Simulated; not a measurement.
LaF3

Level of theory: DFT, r²SCAN, scalar-relativistic, no spin polarisation; plane waves to 500 eV with PAW datasets, Γ-centred 6×6×4 mesh, 0.05 eV Gaussian smearing; PAW files: the program's generated set soft_2.

```
La F
1.0
     4.15906    0.00000    0.00000
    -2.07953    3.60185    0.00000
     0.00000    0.00000    7.34099
La F
2 6
Cartesian
  0.0000 2.4012 1.8352
  2.0795 1.2006 5.5057
  0.0000 0.0000 1.8352
  0.0000 0.0000 5.5057
  0.0000 2.4012 4.2580
  2.0795 1.2006 0.5875
  2.0795 1.2006 3.0830
  0.0000 2.4012 6.7535
```

The start was a prototype's sites filled with these elements; the Crystallography Open Database holds the compound in this structure.

Cell and atoms are those of this level's equilibrium.

The cell has space group P6_3/mmc (read at 0.01 Å). In it the stress is 0.00, 0.00, 0.00, 0.00, 0.00, 0.00 GPa and the largest force component 0.001 eV/Å. Each change below starts from this cell, without further relaxation. Stress is in GPa, positive in compression, in the order xx, yy, zz, yz, xz, xy; energies are counted from the cell above.

Problem. What happens when atom 2 (La) is moved by 0.05 Å along x?

Solution. The energy changes by 6.6 meV per cell, and the force on it along the shift is -0.267 eV/Å (−F/u = 5.33 eV/Å²). Stress: 0.11, 0.06, 0.02, 0.00, 0.00, -0.45.
```tsv
atom	Fx (eV/Å)	Fy	Fz
La1	0.005	0.000	0.000
La2	-0.267	0.011	0.000
F3	-0.001	0.000	0.000
F4	0.234	-0.015	0.000
F5	0.002	0.002	-0.002
F6	0.012	0.000	0.000
F7	0.012	0.000	0.000
F8	0.002	0.002	0.002
```
In a harmonic crystal the energy would rise by −½F·u = ½ × 5.33 × 0.05² eV = 6.7 meV, which matches.

Problem. A single strain component, atoms carried along, gave the stress 0.18, 0.09, 0.05, 0.00, 0.00, -1.73. Which component, and about how large?

Solution. An engineering strain of 3 % in xy; the energy changes by 17.8 meV per cell.

Problem. All atoms and the cell are disturbed at random:
```
CELL_PARAMETERS angstrom
4.13608 -0.01050 0.01721
-2.07714 3.56931 -0.01457
0.03038 -0.01215 7.31174
ATOMIC_POSITIONS crystal
La 0.33711 0.67934 0.25692
La 0.66502 0.33309 0.75086
F 0.01001 0.98478 0.24083
F 0.98641 0.99791 0.74296
F 0.32251 0.66897 0.58286
F 0.67798 0.33966 0.08506
F 0.66826 0.32590 0.41815
F 0.33271 0.67036 0.92236
```
Give the energy change, the stress and the forces.

Solution. 117.6 meV per cell; stress 3.47, 3.00, 2.17, 0.02, -0.18, -0.24 GPa. The gap on the mesh goes from 6.76 eV to 6.75 eV.
```
atom  Fx (eV/Å)      Fy      Fz
 La1      0.516  -0.539  -0.642
 La2     -0.197  -0.049   0.499
  F3     -0.697   0.712   0.181
  F4      0.307   0.099   0.004
  F5      0.099  -0.073   0.060
  F6     -0.025  -0.168  -0.298
  F7     -0.037   0.038   0.301
  F8      0.033  -0.020  -0.104
```

Kohn–Sham gaps of semilocal functionals lie under measured ones, often by a third or more. No spin–orbit coupling, a notable omission for heavy elements.

Moving La2 within its plane draws a reaction almost entirely from F4, the fluoride of the same layer. Its short La–F contacts are compressed or stretched, against steep closed-shell repulsion, whereas the apical F6 and F7 are displaced sideways to their bonds and respond weakly. The longer oblique contacts to F5 and F8 contribute hardly anything, probably because repulsion and electrostatic attraction nearly cancel there.

The same shift produces an xy stress, so shear and internal displacement are coupled. The shear response with atoms carried along is therefore an upper bound, and letting the ions relax would soften it.

The restoring forces don't establish that this hexagonal structure is the ground state. LaF3 is normally described as trigonal tysonite, whose larger cell allows fluoride displacements that this small cell forbids by periodicity; the hexagonal cell is best read as its averaged parent. Even the random disturbance repeats identically in every cell and cannot test that distortion, which would need a calculation in the enlarged cell.

Cost: 4 timed runs behind this (r2SCAN single point; inputs of 8 atoms) took 12 to 28 s of wall time each, on 4 threads of Intel Xeon Platinum 8375C (Ice Lake). Launch command: `dft run input.yaml --threads 4 --pin off --max-ram 8192MiB --backend cpu --events-out ev --progress --plain --runs-dir out`. The hosts were shared, and the program was a development build.
